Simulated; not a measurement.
Method: DFT PBE, scalar-relativistic, plane waves, PAW. Cutoff 420 eV, Γ-centred meshes of about 0.25 Å⁻¹ or finer for metals and 0.3 Å⁻¹ for insulators (2π included), Gaussian smearing. No spin polarisation.

Relaxed forms of CsZnSbO3:

Cell 1.

```
Cs Zn Sb O
1.0
     3.13981    1.81277    4.01664
    -3.13981    1.81277    4.01664
     0.00000   -3.62554    4.01664
Cs Zn Sb O
1 1 1 3
Direct
  0.31408 0.31408 0.31408
  0.88586 0.88586 0.88586
  0.63617 0.63617 0.63617
  0.71294 0.71294 0.24178
  0.71294 0.24178 0.71294
  0.24178 0.71294 0.71294
```

Cell 2.

```
Cs Zn Sb O
1.0
     5.23300    0.00000    0.00000
    -1.65229    4.96833    0.00000
    -1.10746   -2.93567    6.47622
Cs Zn Sb O
1 1 1 3
Direct
  0.58578 0.85169 0.26501
  0.40126 0.39563 0.62806
  0.05135 0.85809 0.74178
  0.72418 0.50447 0.53400
  0.19926 0.98000 0.53403
  0.30485 0.67680 0.81379
```

Question: How do gap and energy differ between these forms?

Answer: Gaps on the mesh: 3.21 eV for cell 2, 1.93 eV for cell 1. Lowest in energy is cell 2; cell 1 lies 62 meV/atom higher. The lowest form also has the widest gap. Counting O atoms around Cs, Sb and Zn (those within 1.25 times the shortest such distance or 1.15 times the sum of covalent radii): cell 1 (R3m, 22.9 Å³/atom) has Cs 9, Zn 3, Sb 3; cell 2 (P1, 28.1 Å³/atom) has Cs 5, Zn 3, Sb 3.

Gaps are read on each cell's k mesh and can be smaller between its points; Kohn–Sham gaps at this level usually fall short of measured ones. The missing spin–orbit coupling can work the other way here. These runs have no spin–orbit coupling, which can matter for Sb. With atoms moved at random, cell 1 and cell 2 came back. Some types were kept out of the candidates beforehand, so the set may lack a known form.

Wall time of the runs, where recorded: PBE cell relaxation (2 runs, 6 atoms), 1.7 to 4.3 min each on 1 to 4 threads; PBE phonon run, 21 min on 3 threads. They ran on Arm Neoverse V2. Launch command of the longest: `dft run input.yaml --threads 3 --pin off --max-ram 7680MiB --backend cpu --events-out ev --progress --plain --runs-dir out`. This isn't a like-for-like benchmark. The hosts were shared, and the program was a development build.
